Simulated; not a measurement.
## CrCl₃: from a trial structure to a relaxed crystal

The calculation used an electronic-structure code, DFT PBE, scalar-relativistic, plane waves, PAW.

CrCl₃ was placed on the A15 structure type (Pm-3n, No. 223), with Cr in place of Si, Cl in place of Cr, at a guessed volume.

The final relaxation ran on this input, with the default PAW datasets:

```yaml
crystal:
  lattice:
    - [5.4036052493, 0.0, 0.0]
    - [0.0, 5.4036052493, 0.0]
    - [0.0, 0.0, 5.4036052493]
  atoms:
    - { symbol: Cr, position: [0.0, 0.0, 0.0], spin: 4.32 }
    - { symbol: Cr, position: [0.5, 0.5, 0.5], spin: 4.32 }
    - { symbol: Cl, position: [0.0, 0.5, 0.25] }
    - { symbol: Cl, position: [0.0, 0.5, 0.75] }
    - { symbol: Cl, position: [0.25, 0.0, 0.5] }
    - { symbol: Cl, position: [0.75, 0.0, 0.5] }
    - { symbol: Cl, position: [0.5, 0.75, 0.0] }
    - { symbol: Cl, position: [0.5, 0.25, 0.0] }
basis:
  ecutwfc: 420
kpoints:
  mp_grid: { grid: [8, 8, 8] }
hamiltonian:
  xc: pbe
scf:
  occupations: { method: gaussian, width: 0.1 }
output:
  forces: true
  stress: true
  eigenvalues: true
  populations: true
magnetization:
  spin_polarized: true
relax:
  adjacent_minimum: "off"
  f_tol: 0.01
  max_steps: 80
  cell: { stress_tol: 0.05 }
```

Launched as:

```bash
dft run input.yaml --threads 1 --pin off --max-ram 2560MiB --backend cpu --events-out ev --progress --plain --runs-dir out
```

The run took 2.3 min on 1 thread of Arm Neoverse V1, on a shared host, peak memory 0.67 GiB.

The program printed at the end:

```
SCF converged after 9 iterations
Magnetization: 8.2500 μB (39.1250 up, 30.8750 down)
Absolute magnetization: 8.5224 μB (∫|ρ↑−ρ↓|, with the PAW one-centre terms)
Spin contamination: 0.2484 ħ² per cell (⟨S²⟩ above its minimum at these occupations)
Per-site moments (μB) at R_I (Å): [(3.957529, 1.244791), (3.957529, 1.244791), (-0.020039, 1.113375), (-0.020039, 1.113375), (-0.020039, 1.113375), (-0.020039, 1.113375), (-0.020039, 1.113375), (-0.020039, 1.113375)]
Free energy (F): -13232.106013 eV
Harris-Foulkes:  -13232.106013 eV  (|F-HF|=3.64e-12)
Internal energy: -13232.019697 eV  (E = F + TS)
E sigma→0 (E₀):  -13232.062855 eV
Entropy (-TS):   -0.086316 eV (-10.789 meV/atom)
Fermi energy:    6.513545 eV
--- Per-component energies (eV) ---
  E_band       = -609.601609
  E_kinetic    = 1641.986251
  E_local      = -4865.818790  (includes V_loc(G=0)·N_el)
  E_nonlocal   = 346.677321
  E_hartree    = 1908.792833
  E_xc         = -911.894443
  E_vxc        = -1074.691710  (∫ρ·V_xc dr)
  E_paw        = -6356.343590  (= ΣΔE_a)
  E_vpaw       = -475.341619  (= ΣTr[D̂ρ^β])
  E_aug_tail   = 0.001320  (compensation charges beyond the density's cutoff)
  E_ewald      = -4995.420599
  E_smearing   = -0.086316  (= −TS)
  E_closure    =  0.000000  (closes the sum)
  Σ components = -13232.106013   (vs F -13232.106013, Δ=0.00e0)
--- Forces (eV/Å), atoms counted from 1 ---
  atom   1  Cr     0.00000000     0.00000000     0.00000000
  atom   2  Cr     0.00000000     0.00000000     0.00000000
  atom   3  Cl     0.00000000     0.00000000     0.00000000
  atom   4  Cl     0.00000000     0.00000000     0.00000000
  atom   5  Cl     0.00000000     0.00000000     0.00000000
  atom   6  Cl     0.00000000     0.00000000     0.00000000
  atom   7  Cl     0.00000000     0.00000000     0.00000000
  atom   8  Cl     0.00000000     0.00000000     0.00000000
  max |Σ_I F_I| component: 1.68e-17 eV/Å
--- Stress (GPa, compression-positive) ---
        0.023632       0.000000       0.000000
        0.000000       0.023632       0.000000
        0.000000       0.000000       0.023632
  P = ⅓ Tr σ = 0.0236 GPa (0.236 kbar)
  k-point 0 ↑: bands = ["-65.8474", "-65.8473", "-37.2295", "-37.2295", "-37.2295", "-37.2292", "-37.2292", "-37.2292", "-9.6726", "-8.5628", "-8.5628", "-7.3138", "-7.3138", "-7.3138", "0.8607", "0.8607", "1.3020", "1.7374", "1.7374", "1.7374", "3.2836", "3.2836", "3.2836", "4.2518", "4.2518", "4.2518", "4.4441", "4.4441", "4.4441", "5.9332", "5.9332", "6.1770", "6.1770", "6.5258", "6.5258", "6.5258", "6.6494", "6.6494", "6.6494", "7.2265", "7.2265", "7.2265", "8.3901", "9.1795", "12.9781", "12.9781", "12.9781", "13.3555"]
  k-point 1 ↑: bands = ["-65.8474", "-65.8473", "-37.2294", "-37.2294", "-37.2294", "-37.2292", "-37.2292", "-37.2292", "-9.6330", "-8.6059", "-8.5276", "-7.3826", "-7.3135", "-7.3135", "0.8672", "0.8899", "1.3430", "1.7108", "1.7108", "1.9378", "3.2885", "3.2885", "3.3210", "4.0358", "4.3355", "4.3355", "4.3911", "4.4437", "4.4437", "5.9342", "5.9420", "6.1764", "6.1923", "6.4488", "6.4488", "6.5295", "6.6011", "6.6011", "6.6442", "6.9233", "7.2471", "7.2471", "8.6465", "9.1352", "13.0528", "13.1107", "13.1107", "13.2496"]
  k-point 2 ↑: bands = ["-65.8474", "-65.8473", "-37.2294", "-37.2294", "-37.2294", "-37.2292", "-37.2292", "-37.2292", "-9.5186", "-8.7292", "-8.4243", "-7.5639", "-7.3128", "-7.3128", "0.8315", "0.8757", "1.6499", "1.6499", "1.8063", "2.2855", "3.3086", "3.3086", "3.4298", "3.6024", "4.2452", "4.3906", "4.3906", "4.5997", "4.5997", "5.6401", "5.9465", "6.1763", "6.1855", "6.2284", "6.2284", "6.4638", "6.5238", "6.5238", "6.5409", "6.6294", "7.2745", "7.2745", "9.0932", "9.1984", "12.5023", "13.4515", "13.4515", "13.7414"]
  k-point 34 ↓: bands = ["-61.7976", "-61.7976", "-33.2321", "-33.2321", "-33.2321", "-33.2321", "-33.2321", "-33.2321", "-8.2711", "-8.2711", "-8.2711", "-8.2711", "-8.2711", "-8.2711", "1.3883", "1.3883", "3.1103", "3.1103", "3.1103", "3.1103", "3.1103", "3.1103", "4.3852", "4.3852", "4.3852", "4.3852", "4.4028", "4.4028", "4.4028", "4.4028", "4.4028", "4.4028", "9.4980", "9.4980", "9.4980", "9.4980", "9.4980", "9.4980", "9.8060", "9.8060", "9.8060", "9.8060", "12.6823", "12.6823", "14.0927", "14.0927", "14.0927", "14.0927"]
--- Relaxed structure (2 steps of the walk, 2 accepted, 1 SCFs on fresh bases) ---
  F+E_penalty+E_count = -13232.10601271 eV   max|allowed force component| = 1.872e-17 eV/Å   (the final SCF, on the basis selected at the relaxed cell)
  cell:  # Å, volume = 157.3049 Å³
    - [5.398180, 0.000000, 0.000000]
    - [0.000000, 5.398180, 0.000000]
    - [0.000000, 0.000000, 5.398180]
  atoms:
    - { symbol: Cr, position: [0.000000, 0.000000, 0.000000] }
    - { symbol: Cr, position: [0.5, 0.5, 0.5] }
    - { symbol: Cl, position: [0.000000, 0.5, 0.25] }
    - { symbol: Cl, position: [0.000000, 0.5, 0.750000] }
    - { symbol: Cl, position: [0.25, 0.000000, 0.5] }
    - { symbol: Cl, position: [0.750000, 0.000000, 0.5] }
    - { symbol: Cl, position: [0.5, 0.750000, 0.000000] }
    - { symbol: Cl, position: [0.5, 0.25, 0.000000] }
--- Löwdin populations: 8 sites ---
  site symbol q [e]    m [muB]
     0     Cr     12.9905     4.1248
     1     Cr     12.9905     4.1248
     2     Cl      7.2784    -0.0164
     3     Cl      7.2784    -0.0164
     4     Cl      7.2784    -0.0164
     5     Cl      7.2784    -0.0164
     6     Cl      7.2784    -0.0164
     7     Cl      7.2784    -0.0164
  spilling = 0.004981 (of n_electrons = 70.000000)
```

Absolute energies hang on the potentials; compare differences alone.

The result has space group Pm-3n (No. 223). Cr has 12 Cl at 3.02 Å; Cl has 2 Cl at 2.70 Å, 4 Cr at 3.02 Å and 8 Cl at 3.31 Å.

Against the elements it lies at 0.01 eV/atom. Formation energies are uncorrected and refer to the elements' standard structures at the same level (Cl₂ as a molecule).

For metals, differences of a few meV/atom aren't resolved.

A structure relaxed within its symmetry needn't be a true minimum.